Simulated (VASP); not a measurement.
**VASP inputs for CdI$_{2}$ (fluorite)**

INCAR

```
NELM = 120
EDIFF = 1E-7
LWAVE = .FALSE.
NSW = 40
IBRION = 2
ISMEAR = -1
GGA = PE
LCHARG = .FALSE.
SIGMA = 0.02
ENCUT = 600
NBANDS = 20
EDIFFG = -5E-3
ISIF = 3
LASPH = .TRUE.
PREC = Accurate
LREAL = .FALSE.
```

KPOINTS

```
KPOINTS created by Atomic Simulation Environment
0
Gamma
6 6 6
0 0 0
```

POSCAR

```
Cd I
 1.0000000000000000
     0.0000000000000000    3.5071326623000001    3.5071326623000001
     3.5071326623000001    0.0000000000000000    3.5071326623000001
     3.5071326623000001    3.5071326623000001    0.0000000000000000
 Cd  I
   1   2
Cartesian
  0.0000000000000000  0.0000000000000000  0.0000000000000000
  1.7535663311500000  1.7535663311500000  1.7535663311500000
  5.2606989934500001  5.2606989934500001  5.2606989934500001
```

VASP ran with the recommended PBE PAW datasets (26 valence electrons in the cell).

Q: Estimate the main results of this run.

A: relaxed cell vector lengths 5.414, 5.414, 5.414 Å; relaxed cell volume 112.20 Å³.

Timing: the PBE relaxation behind this (3 atoms in its input) took 86 s (wall time) on one MPI rank of Intel Xeon Platinum 8488C. Command: `mpirun -np 1 vasp_std`. The host was shared with other jobs.
